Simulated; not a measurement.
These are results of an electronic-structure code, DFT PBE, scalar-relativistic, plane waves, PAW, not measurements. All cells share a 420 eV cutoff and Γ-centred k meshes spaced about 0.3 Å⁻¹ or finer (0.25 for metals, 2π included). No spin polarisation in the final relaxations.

These are static total energies at zero pressure. All come from trial cells, and lower structures may exist.

Question: These unrelaxed guesses for Ba3As2 are each relaxed within their symmetry. Order them by the energy at which they end, lowest first.
A.

```xyz
5
Lattice="3.2085 -3.1215 0.0000 3.2085 3.1215 0.0000 -1.6299 0.0000 6.4200" Properties=species:S:1:pos:R:3 pbc="T T T"
Ba    3.2953    0.0000    4.7412
Ba    1.4918    0.0000    1.6788
Ba    2.3935    0.0000    3.2100
As   -0.0746    0.0000    5.1290
As    4.8617    0.0000    1.2911
```

B.

```xyz
5
Lattice="2.8970 1.6726 5.6515 -2.8970 1.6726 5.6515 0.0000 -3.3451 5.6515" Properties=species:S:1:pos:R:3 pbc="T T T"
Ba    0.5590    1.6726    5.6515
Ba   -1.7280   -0.3522    5.6515
Ba    1.1690   -1.3204    5.6515
As    0.0000    0.0000   14.5439
As    0.0000    0.0000    2.4107
```

C.

```xyz
10
Lattice="9.1568 0.0000 0.0000 0.0000 9.1568 0.0000 0.0000 0.0000 4.2861" Properties=species:S:1:pos:R:3 pbc="T T T"
Ba    4.5784    4.5784    0.0000
Ba    0.0000    0.0000    0.0000
Ba    6.0542    1.4758    2.1430
Ba    3.1026    7.6810    2.1430
Ba    1.4758    3.1026    2.1430
Ba    7.6810    6.0542    2.1430
As    1.2319    5.8103    0.0000
As    7.9249    3.3465    0.0000
As    5.8103    7.9249    0.0000
As    3.3465    1.2319    0.0000
```

Answer: A (ends in P-3m1, 0 meV/atom), C (ends in P4/mbm, 85 meV/atom), B (ends in R32, 112 meV/atom).

Cells relaxed within their symmetry can be saddle points. Some structure types and database cells were kept out of the candidates from the start, so a known form may be missing.

Run times: 6 of the runs behind this (PBE cell relaxation; inputs of 5 to 10 atoms) took 39 s to 4.9 min of wall time each (median 2.6 min), on one thread of Intel Xeon Platinum 8259CL (Skylake/Cascade Lake). Launch command: `dft run input.yaml --threads 1 --pin off --max-ram 2560MiB --backend cpu --events-out ev --progress --plain --runs-dir out`. The hosts were shared, and the program was a development build.
